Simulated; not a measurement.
## Equation of state of strontium, fcc

Method: DFT, LDA (PW92), plane waves (420 eV) with PAW, scalar-relativistic. (PAW data from PBE, frozen cores regenerated.)

The cell is scaled uniformly from the relaxed one, with fractional coordinates and shape fixed. Energies are extrapolated to zero smearing, pressures are those at the given smearing. Magnetic state: spin not included.

```tsv
V (Å³/atom)	E − E₀ (meV/atom)	P (GPa)
43.053	32.6	2.07
45.010	12.8	1.24
46.967	2.5	0.55
48.924	0.1	-0.04
50.881	4.2	-0.53
52.838	13.9	-0.95
54.795	28.3	-1.30
```

Task: Fit a third-order Birch-Murnaghan equation.

Result: V₀ = 48.62 Å³/atom, B₀ = 13.8 GPa, B₀′ = 3.4.

Time and hardware: 7 timed runs behind this needed 0.66 to 0.74 s of wall time each (median 0.71 s), on 4 threads (processor not recorded). The program was a development build.
